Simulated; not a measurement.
Here is a calculation.

The input input.yaml:

```yaml
crystal:
  lattice:
    - [2.73911, 0.0, 0.0]
    - [0.0, 2.73911, 0.0]
    - [0.0, 0.0, 2.96042]
  atoms:
    - { symbol: Co, position: [0.0, 0.0, 0.0], spin: 2.0 }
    - { symbol: P, position: [0.5, 0.5, 0.5] }
hamiltonian:
  xc: r2scan
  pseudopotentials: { kind: paw }
  hubbard: { sites: [{ species: Co, l: d, u_eff: 6.0 }] }
magnetization:
  spin_polarized: true
kpoints:
  mp_grid: { grid: [10, 10, 9] }
scf:
  occupations: { method: fermi_dirac, width: 0.05 }
  n_extra_bands: 6
output:
  forces: true
  stress: true
  eigenvalues: true
  dos: { projected: true, de: 0.05, nscf_kmesh: { grid: [15, 15, 14] } }
```

Potentials or basis: built-in PAW.

Run with:

```console
$ dft run input.yaml --threads 2 --pin off --max-ram 5632MiB --backend cpu --events-out ev --progress --plain --runs-dir out
```

Question: Predict the pressure.

Answer: 43.8 GPa.

Question: Estimate the density of states at the Fermi level.

Answer: 0.92 states/eV per cell.

Question: Predict the net moment.

Answer: 1.76 μB per cell.

Question: Predict the absolute moment.

Answer: 1.92 μB per cell.

States per cell in windows of 0.5 eV (zero at the Fermi level; states under -8 eV left out):
```
from (eV)    up  down  Co 3d down  Co 3d up  P 3p down  P 3p up  Co 4s up  Co 4s down
     -8.0  0.65  0.33        0.11      0.51       0.19     0.12      0.00        0.01
     -7.5  0.31  0.25        0.09      0.24       0.14     0.07      0.00        0.01
     -7.0  0.47  0.22        0.09      0.39       0.12     0.07      0.00        0.00
     -6.5  0.65  0.21        0.11      0.59       0.10     0.05      0.01        0.00
     -6.0  0.89  0.23        0.14      0.80       0.08     0.06      0.01        0.00
     -5.5  0.68  0.23        0.16      0.61       0.06     0.05      0.01        0.00
     -5.0  0.37  0.66        0.53      0.26       0.09     0.07      0.01        0.01
     -4.5  0.22  0.66        0.56      0.13       0.06     0.07      0.01        0.01
     -4.0  0.19  0.42        0.34      0.08       0.05     0.07      0.01        0.01
     -3.5  0.15  0.18        0.11      0.06       0.04     0.06      0.00        0.00
     -3.0  0.17  0.10        0.05      0.06       0.03     0.07      0.00        0.00
     -2.5  0.20  0.13        0.05      0.06       0.04     0.08      0.00        0.00
     -2.0  0.18  0.29        0.14      0.05       0.06     0.07      0.01        0.02
     -1.5  0.15  0.24        0.10      0.03       0.06     0.07      0.00        0.02
     -1.0  0.14  0.20        0.08      0.03       0.06     0.08      0.00        0.02
     -0.5  0.14  0.25        0.10      0.03       0.07     0.09      0.00        0.02
      0.0  0.19  0.27        0.11      0.03       0.08     0.11      0.02        0.02
      0.5  0.21  0.24        0.12      0.03       0.07     0.12      0.03        0.01
      1.0  0.21  0.26        0.13      0.02       0.09     0.12      0.03        0.01
      1.5  0.20  0.26        0.12      0.02       0.10     0.12      0.03        0.00
      2.0  0.20  0.26        0.11      0.02       0.12     0.12      0.03        0.00
      2.5  0.19  0.33        0.14      0.01       0.15     0.12      0.03        0.00
      3.0  0.16  0.30        0.16      0.01       0.11     0.08      0.03        0.01
      3.5  0.15  0.54        0.38      0.01       0.12     0.08      0.03        0.02
      4.0  0.14  0.46        0.31      0.01       0.08     0.06      0.03        0.03
      4.5  0.10  0.22        0.12      0.00       0.03     0.02      0.03        0.03
      5.0  0.10  0.25        0.12      0.00       0.03     0.01      0.03        0.07
      5.5  0.12  0.16        0.05      0.00       0.02     0.01      0.03        0.05
      6.0  0.17  0.15        0.03      0.00       0.02     0.02      0.03        0.04
      6.5  0.16  0.16        0.02      0.00       0.01     0.01      0.03        0.03
      7.0  0.17  0.18        0.02      0.00       0.01     0.01      0.02        0.02
      7.5  0.18  0.19        0.02      0.00       0.01     0.01      0.02        0.02
```

Caveat: the magnetic or orbital state may not be the lowest; the pressure on the cell as given is tens of GPa; a cell with one magnetic atom can't hold antiferromagnetic order, which such compounds often take; the PAW data sets come from PBE, with cores solved anew for the run's functional, which leaves a small shift of forces and pressure; the U is typed as a test and isn't derived for this compound. The state reached can hang on the start; a lower one may exist.

Time and hardware: the run behind this (2 atoms in its input) took 2.7 min (wall time) on 2 threads of Arm Neoverse V1, with a peak memory of 1.4 GiB. The host was shared with other jobs. The program was a development build.
